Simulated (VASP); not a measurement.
# P₂H₄, relaxation of the atoms: which settings are enough?

P₂H₄, molecule in box, 6 atoms in the cell. PBE, relaxation of the atoms; PAW potentials P, H (PBE set). VASP 6.6.1.

Wanted: energy within 1 meV/atom; two shortest distances of each atom within 0.01 Å.

POSCAR:
```
PH2
1.0
   11.0000000000      0.0000000000      0.0000000000
    0.0000000000     13.0000000000      0.0000000000
    0.0000000000      0.0000000000     12.0000000000
P H
2 4
Direct
    0.5382130000      0.4232360000      0.4969160000
    0.4614380000      0.5850590000      0.5109520000
    0.4542820000      0.3855850000      0.5827220000
    0.4526890000      0.3925390000      0.4137820000
    0.5439160000      0.6159430000      0.4205080000
    0.5581080000      0.6066380000      0.5915950000
```

The series start from Force threshold EDIFFG (eV/Å): -0.02; Electronic threshold EDIFF (eV): 1e-6; Relaxation method: conjugate gradient, POTIM 0.5; Mixing and least electronic steps: default. Each series keeps the choices made before it, and each single choice may use up half of a tolerance.

## Force threshold EDIFFG (eV/Å)

| Force threshold EDIFFG (eV/Å) | Energy less reference (meV/atom) | Two shortest distances of each atom, largest deviation (Å) | Time (s) |
|---|---|---|---|
| -0.1 | 0.2 | 0.020 | 14 |
| -0.05 | 0.1 | 0.010 | 17 |
| -0.02 | 0.0 | 0.002 | 18 |
| -0.01 | 0.0 | 0.002 | 21 |
| -0.003 (reference) | 0.0 | 0.000 | 25 |

Chosen: -0.02, the loosest value from which every tighter one stays within half of the tolerance.

## Electronic threshold EDIFF (eV)

| Electronic threshold EDIFF (eV) | Energy less reference (meV/atom) | Two shortest distances of each atom, largest deviation (Å) |
|---|---|---|
| 0.001 | 0.0 | 0.004 |
| 0.0001 | 0.0 | 0.004 |
| 1e-5 | 0.0 | 0.004 |
| 1e-6 | 0.0 | 0.004 |
| 1e-7 (reference) | 0.0 | 0.000 |

Chosen: 0.001.

## Relaxation method

| Relaxation method | Energy less reference (meV/atom) | Two shortest distances of each atom, largest deviation (Å) | SCF iterations |
|---|---|---|---|
| conjugate gradient, POTIM 0.5 | 0.0 | 0.000 | 40 |
| conjugate gradient, POTIM 0.2 | 0.0 | 0.001 | 50 |
| conjugate gradient, POTIM 1.0 | 0.0 | 0.001 | 52 |
| quasi-Newton, POTIM 0.5 | 0.0 | 0.002 | 32 |
| quasi-Newton, POTIM 0.3, 10 steps kept | 0.1 | 0.002 | 28 |
| quasi-Newton, POTIM 0.5, at least 5 electronic steps | 0.0 | 0.003 | 51 |
| damped dynamics, POTIM 0.2, SMASS 0.4 | 0.0 | 0.001 | 47 |
| damped dynamics, POTIM 0.4, SMASS 0.8 | 0.0 | 0.001 | 37 |
| velocity quench, POTIM 0.1 | 0.0 | 0.004 | 45 |

Chosen: quasi-Newton, POTIM 0.3, 10 steps kept; it ran faster than the first row here, though the host's load varied.

## Mixing and least electronic steps

| Mixing and least electronic steps | Energy less reference (meV/atom) | Two shortest distances of each atom, largest deviation (Å) | SCF iterations |
|---|---|---|---|
| default | 0.0 | 0.000 | 28 |
| MAXMIX 40 | -0.1 | 0.001 | 33 |
| NELMIN 4 | -0.1 | 0.001 | 39 |
| NELMIN 4, MAXMIX 40 | -0.1 | 0.001 | 40 |
| ALGO Fast | -0.1 | 0.001 | 34 |

Chosen: default.

## All choices together

| Input | Energy less reference (meV/atom) | Two shortest distances of each atom, largest deviation (Å) |
|---|---|---|
| program defaults (naive) | 0.2 | 0.014 |
| chosen settings | 0.1 | 0.001 |
| reference settings throughout | 0.0 | 0.000 |

The tolerance is met.

The naive input against the chosen one: PREC left to the program instead of Normal; EDIFF left to the program instead of 0.001; IBRION 2 instead of 1; NSW 50 instead of 150; EDIFFG left to the program instead of -0.02; POTIM 0.5 instead of 0.3; NFREE left to the program instead of 10.

## The input

INCAR:
```
ALGO = Normal ; EDIFF = 0.001
EDIFFG = -0.02 ; ENCUT = 260
IBRION = 1 ; ISIF = 2
ISMEAR = 0 ; ISYM = 0
KPAR = 1 ; LASPH = T
LCHARG = F ; LREAL = F
LWAVE = F ; NELM = 100
NFREE = 10 ; NSW = 150
POTIM = 0.3 ; PREC = Normal
SIGMA = 0.01
```

KPOINTS:
```
k-points
0
Gamma
  1 1 1
```

Commands:
```
cat potpaw_PBE.64/P/POTCAR potpaw_PBE.64/H/POTCAR > POTCAR
mpirun -np 4 vasp_gam > vasp.out
```

The chosen input took VASP 6.6.1 6.2 s on 4 cores (Intel Xeon 6975P-C (Granite Rapids)), a shared host.

## An input that fails: ionic step far too long

VASP's message: internal error in: us.F  at line: 1398 internal ERROR SETYLM_AUG: 7 -84 91 75 6 4 -85 If you are not a developer, you should not encounter this problem. Please submit a bug report.

Changes against the starting input:
```
- NELM = 100
- IBRION = 2
- NSW = 150
- POTIM = 0.5
+ NELM = 60
+ IBRION = 3
+ NSW = 30
+ POTIM = 5.0
+ SMASS = 0.4
```
